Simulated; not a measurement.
Kick test of a cell of Ga₂O₃

The cell was found from a structure generator's guess, not taken from experiment.

All numbers below come from DFT PBE, scalar-relativistic, plane waves, PAW. Cutoff 420 eV; k points 10×8×8 on the computed 5-atom cell (Γ-centred); Gaussian smearing, width 0.02 eV; no spin polarisation.

The cell below (5 atoms, space group Amm2 (No. 38)) is relaxed within its symmetry.

```
Ga O
1.0
     3.09327    0.00000    0.00000
     0.00000    1.98505    4.80207
     0.00000   -1.98505    4.80207
Ga O
2 3
Direct
  0.00000 0.10099 0.10099
  0.50000 0.78175 0.78175
  0.00000 0.66124 0.66124
  0.50000 0.97388 0.97388
  0.50000 0.24223 0.24223
```

For the test a repeat of it with 10 atoms (edges 3.97, 5.20, 6.19 Å) was strained at random (σ = 1.5 % a component), the atoms were moved at random (σ = 0.05 Å), and all was relaxed again on a coarse 4×4×2 mesh (in the run’s order of axes) with 0.10 eV smearing, with no symmetry imposed.

Q: Does it come back?

A: It returns, within 1 meV/atom of the unmoved cell on that mesh and with the same symmetry when read at 0.1 Å (Cm at 0.01 Å, so small strains and shifts remain). No instability shows in this cell; modes of other wave vectors, which need another repeat, aren't tested.

Wall-clock times, where recorded: PBE single point (10 atoms), 3.6 s; PBE cell relaxation (2 runs, 5 to 10 atoms), 35 to 46 s each. They ran on one thread of Intel Xeon 6975P-C (Granite Rapids). The times give a sense of scale, and aren't a controlled comparison. The hosts were shared, and the program was a development build.
